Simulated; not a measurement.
Li3P, Li3As, Li3Bi: one prototype (BiF3 type), with P, As, Bi on the same site. Each was relaxed with r2SCAN in a PAW code, and the gaps are read on those cells (d direct, i indirect). No spin polarisation and no zero-point or thermal terms; whether a cell exists isn't addressed.

Task: Order them by the HSE06 gap, smallest first (an overlap counts as negative).
A. Li3As
B. Li3P
C. Li3Bi

Result: C (0.81 eV), A (1.77 eV), B (2.15 eV).

Task: And by the lattice length a, shortest first.
A. Li3Bi
B. Li3P
C. Li3As

Result: B (5.931 Å), C (6.108 Å), A (6.701 Å).

Task: And by the mean ε∞ (r2SCAN), smallest first.
A. Li3P
B. Li3As
C. Li3Bi

Result: A (6.8), B (7.5), C (10.7).

Spin-orbit coupling is left out; in compounds of Pb, Bi, Tl or Hg it can lower a gap by up to about 1 eV, split its edges or invert the bands.

The meshes of the hybrids are coarse, so their gaps aren't converged to the digits shown.

Timing: 23 timed runs behind this (inputs of 4 atoms) took 1.4 s to 1.9 min of wall time each (median 5.2 s), on 2 threads of Arm Neoverse V1 or Arm Neoverse V2. The hosts were shared, and the program was a development build.
